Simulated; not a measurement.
## What a trial cell of AlRu4 relaxes into

Theory: DFT PBE, scalar-relativistic, plane waves, PAW. Cutoff 420 eV, Gaussian smearing, Γ-centred meshes. Cell and atoms relax first on a coarse mesh, the cell is then made exact in the group found at 0.06 to 0.08 Å, and last on a converged mesh; the steps can't lower the symmetry of their start. No spin polarisation.

The guess for AlRu4 was proposed by analogy with related compounds (P-3m1, No. 164). Its size is a guess.

```
Al Ru
1.0
     2.70000    0.00000    0.00000
    -1.35000    2.33827    0.00000
     0.00000    0.00000   10.45000
Al Ru
1 4
Direct
  0.00000 0.00000 0.00000
  0.33333 0.66667 0.20000
  0.66667 0.33333 0.80000
  0.66667 0.33333 0.40000
  0.33333 0.66667 0.60000
```

Energies over the elements count from the elements' standard structures at the same level, with no fitted energy shifts.

**Question.** Describe the relaxed structure.

**Answer.** The symmetry stays P-3m1 (No. 164). The volume per atom grows by 5.2 %, from 13.2 to 13.9 Å³. The shortest distance goes from 2.61 Å (Al–Ru and Ru–Ru) to 2.62 Å (Ru–Ru). Conventional cell: a = 2.750 Å, c = 10.592 Å. Around Al lie 6 Ru at 2.65 Å and 6 Al at 2.75 Å; around Ru on its first site lie 3 Al at 2.65 Å and 9 Ru at 2.66–2.75 Å; Ru on its second site has 12 Ru at 2.62–2.75 Å.

```cif
data_structure
_symmetry_space_group_name_H-M 'P 1'
_symmetry_Int_Tables_number 1
_cell_length_a 2.7502
_cell_length_b 2.7502
_cell_length_c 10.5923
_cell_angle_alpha 90.000
_cell_angle_beta 90.000
_cell_angle_gamma 120.000
_cell_volume 69.38
loop_
_atom_site_label
_atom_site_type_symbol
_atom_site_fract_x
_atom_site_fract_y
_atom_site_fract_z
_atom_site_occupancy
Al1 Al 0.00000 0.00000 0.00000 1
Ru1 Ru 0.33333 0.66667 0.20000 1
Ru2 Ru 0.66667 0.33333 0.80000 1
Ru3 Ru 0.66667 0.33333 0.40191 1
Ru4 Ru 0.33333 0.66667 0.59809 1
```

**Question.** How does it come out in energy, and is it a metal?

**Answer.**

* Energy over the elements: −0.13 eV/atom
* Gap on the 12×12×4 mesh of the 5-atom cell: 0 eV (a metal)

Whether it is stable depends on the other phases of the system, which aren't compared here.

The last run used Gaussian smearing of 0.10 eV. A later test with randomly moved atoms came back to the same energy, though modes that don't fit the test's cell weren't probed.

Wall time of the runs with 5 atoms in the input, where recorded: PBE single point, 7.2 s; PBE cell relaxation (2 runs), 11 to 41 s each. They ran on one thread of Arm Neoverse V2. Launch command: `dft run input.yaml --threads 1 --pin off --max-ram 2560MiB --backend cpu --events-out ev --progress --plain --runs-dir out`. This isn't a like-for-like benchmark. The hosts were shared with other jobs. The program was a development build.
